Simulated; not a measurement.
The numbers come from plane-wave PAW DFT: PBE0, no spin polarisation, 420 eV, 3×3×2 Γ-centred k points, fermi-dirac occupations (width 0.1 eV). Nothing was relaxed.

Computed maps in the lattice plane spanned by a (left to right, 4.19 Å, 13 points from zero) and c (bottom to top, 5.01 Å, 15 points from zero), 90° apart, at height 0.667 along b. The fields are smooth PAW ones with compensation charges, not the true ones near nuclei.

Valence density. Digits on a logarithmic scale: 0 up to 0.03 e/Å³, each further digit a factor of 1.6, 9 from 1.3 e/Å³ up:
```
3444334689753
2333234689753
2222234677653
3333334667654
4333445799864
5444456999975
5555557999986
5555556899975
5555555677755
4444444455544
3344333333333
3333322222222
2333322222222
3444322344332
3454333566543
```

Q: The cell is SrGaHRu. Which atoms lie within 0.2 Å of this plane, and where (fractions of a and c)?

A: Ga at (0.67, 0.55), H at (0.67, 0.90). The whole cell:
```
Sr Ga H Ru
1.0
     2.09683    3.63182    0.00000
    -2.09683    3.63182    0.00000
     0.00000    0.00000    5.00914
Sr Ga H Ru
1 1 1 1
Direct
  0.00000 0.00000 0.00000
  0.66670 0.66660 0.54940
  0.66670 0.66660 0.90310
  0.33330 0.33340 0.44440
```

Origin: a known structure type with other elements, at an estimated volume, so it need not be a known compound. Caveats: hybrid functional on a coarse k mesh.

Run time: the run behind this (4 atoms in its input) took 31 s of wall time on 2 threads (processor not recorded). The program was a development build.
